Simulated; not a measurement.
# Charge transition levels of Cl started in the widest void in wurtzite GaN

Supercell of 97 atoms (a = 9.548 Å, b = 11.025 Å, c = 10.371 Å, α = 90.00°, β = 90.00°, γ = 90.00°), the single k point (¼, ¼, ¼) without its symmetry partners, the program with PAW and plane waves, without spin–orbit coupling. Each charge state was relaxed with PBEsol; other functionals are single points on PBEsol atoms; where several starts ran, each row takes the lowest. The valence top and gap of the host come from its small cell on a dense mesh, with the band extrema sought between the mesh points, lined up by the mean potential. Energies hold the monopole and alignment terms (assumed dielectric constant 9.5) and put the Fermi level at the host's valence top.

PBEsol (host gap 1.87 eV):

| charge | energy less that of q = 0 (eV) | moment (μB) | nearest atoms to the placed atom or the middle of the vacant sites (Å) |
| --- | --- | --- | --- |
| 0 | 0.000 | 1.0 | N 2.13, Ga 2.14, Ga 2.45, Ga 2.45 |
| −1 | 3.037 | 0 (no spin) | Ga 2.19, Ga 2.21, Ga 2.21, N 2.34 |

(1) Where do the PBEsol transition levels lie? A level (q/q′) is [E(q′) − E(q)]/(q − q′).

HSE06 (host gap 3.19 eV):

```tsv
charge	energy less that of q = 0 (eV)	moment (μB)	nearest atoms to the placed atom or the middle of the vacant sites (Å)
0	0.000	1.0	N 2.13, Ga 2.14, Ga 2.45, Ga 2.45
−1	3.973	0 (no spin)	Ga 2.19, Ga 2.21, Ga 2.21, N 2.34
```

(2) Where do the HSE06 transition levels lie? A level (q/q′) is [E(q′) − E(q)]/(q − q′).

(3) By HSE06 the formation energies against the elements at the valence top are 7.24 eV (q = 0), 11.22 eV (q = −1). Which of these states is stable with the Fermi level 1.59 eV above the valence top?

A level within a few tenths of an eV of an edge may be shallow, or near the edge only because that functional's gap is too small. A cell of this size at one k point can't place a shallow carrier.

Each state relaxed from few starts and may have missed a lower structure; the structure can change with the charge, also beyond the atoms listed.

A level outside the gap means that one of its two charge states isn't stable for a Fermi level in the gap, in this cell.

Results:

(1) Among the charges computed, from the valence top: (0/−1) at 3.04 eV, above the gap.

(2) Among the charges computed, from the valence top: (0/−1) at 3.97 eV, above the gap.

(3) E(q) + q·E_F gives 7.24 eV (q = 0), 9.63 eV (q = −1), so q = 0 (charges beyond the list could lie lower).

With both functionals the neutral state lies below the negative one for every Fermi level in the gap, so in this cell the interstitial shows no acceptor level there. This runs against the simple ionic picture, in which a strongly electronegative halogen fills its p shell by taking an electron. A probable reason is that the void is too tight for a chloride ion: closed-shell repulsion from the surrounding nitrogen raises the cost of the added charge. The relaxation fits this, as the nearest nitrogen recedes from 2.13 to 2.34 Å while three gallium neighbours end up at 2.19–2.21 Å, as expected for an anion drawn to cations. The neutral moment shows one unpaired electron but not whether it sits on chlorine, on nitrogen or in a host-like state. The HSE06 formation energy of 7.24 eV suggests that neutral interstitials would be very rare in equilibrium, probably because of strain. Whether chlorine would rather replace nitrogen, where it would be expected to act as a donor, isn't tested here.

Wall-clock times, where recorded: PBEsol single point (4 runs, 2 to 96 atoms), 2 to 21 s each on 2 to 8 threads, plus one NVIDIA GB300 GPU for 2 of the runs; PBEsol relaxation (2 runs, 97 atoms), 20 s to 1.7 min each on one NVIDIA H100 GPU, with 4 threads; HSE06 single point (5 runs, 2 to 97 atoms), 2.8 s to 13 min each on 2 to 8 threads, plus one NVIDIA GB300 or H100 GPU for 3 of the runs. They ran on 2 to 8 threads of AMD EPYC 7R13 or Arm Neoverse V2 (where recorded), plus one NVIDIA GB300 or H100 GPU for 7 of the runs. Each time covers all that its run computed. Some machines were shared, so the times are rough. The program was a development build.
